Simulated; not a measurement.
All numbers below come from DFT PBE, scalar-relativistic, plane waves, PAW. Settings: cutoff 420 eV, Γ-centred meshes spaced at most about 0.3 Å⁻¹, and about 0.25 Å⁻¹ or finer for metals (2π included), Gaussian smearing. No spin polarisation.

Temperature and zero-point effects are left out.

Problem. Order these relaxed structures of MgSnO4 by energy, lowest first, with the energy over the lowest of them.
A.

```cif
data_structure
_symmetry_space_group_name_H-M 'P4/mmm'
_symmetry_Int_Tables_number 123
_cell_length_a 3.9839
_cell_length_b 3.9839
_cell_length_c 4.2527
_cell_angle_alpha 90.000
_cell_angle_beta 90.000
_cell_angle_gamma 90.000
_cell_volume 67.50
loop_
_atom_site_label
_atom_site_type_symbol
_atom_site_symmetry_multiplicity
_atom_site_Wyckoff_symbol
_atom_site_fract_x
_atom_site_fract_y
_atom_site_fract_z
_atom_site_occupancy
Mg1 Mg 1 d 0.50000 0.50000 0.50000 1
Sn1 Sn 1 b 0.00000 0.00000 0.50000 1
O1 O 4 i 0.00000 0.50000 0.24783 1
```

B.

```cif
data_structure
_symmetry_space_group_name_H-M 'P6/mmm'
_symmetry_Int_Tables_number 191
_cell_length_a 3.8025
_cell_length_b 3.8025
_cell_length_c 10.2999
_cell_angle_alpha 90.000
_cell_angle_beta 90.000
_cell_angle_gamma 120.000
_cell_volume 128.97
loop_
_atom_site_label
_atom_site_type_symbol
_atom_site_symmetry_multiplicity
_atom_site_Wyckoff_symbol
_atom_site_fract_x
_atom_site_fract_y
_atom_site_fract_z
_atom_site_occupancy
Mg1 Mg 1 a 0.00000 0.00000 0.00000 1
Sn1 Sn 1 b 0.00000 0.00000 0.50000 1
O1 O 2 d 0.33333 0.66667 0.50000 1
O2 O 2 c 0.33333 0.66667 0.00000 1
```

C.

```cif
data_structure
_symmetry_space_group_name_H-M 'Cmmm'
_symmetry_Int_Tables_number 65
_cell_length_a 6.7678
_cell_length_b 6.8365
_cell_length_c 3.2149
_cell_angle_alpha 90.000
_cell_angle_beta 90.000
_cell_angle_gamma 90.000
_cell_volume 148.75
loop_
_atom_site_label
_atom_site_type_symbol
_atom_site_symmetry_multiplicity
_atom_site_Wyckoff_symbol
_atom_site_fract_x
_atom_site_fract_y
_atom_site_fract_z
_atom_site_occupancy
Mg1 Mg 2 b 0.50000 0.00000 0.00000 1
Sn1 Sn 2 d 0.00000 0.00000 0.50000 1
O1 O 4 i 0.50000 0.30152 0.00000 1
O2 O 4 h 0.30202 0.00000 0.50000 1
```

Solution. C (0 meV/atom), A (399 meV/atom), B (852 meV/atom). Forms: C Cmmm; A P4/mmm; B P6/mmm. Counting O atoms around Mg and Sn (those within 1.25 times the shortest such distance or 1.15 times the sum of covalent radii, 1.27 where that leaves under three): C has Mg 6, Sn 6; A has Mg 8, Sn 8; B has Mg 6, Sn 6. All come from invented guesses.

No dispersion correction is applied, so the spacing and binding between layers, chains or molecules are poorly described (P6/mmm), and this can change margins and order among such cells. Cells relaxed within their symmetry can be saddle points. Some candidate types were left out of the draw beforehand, so a known form may be missing.
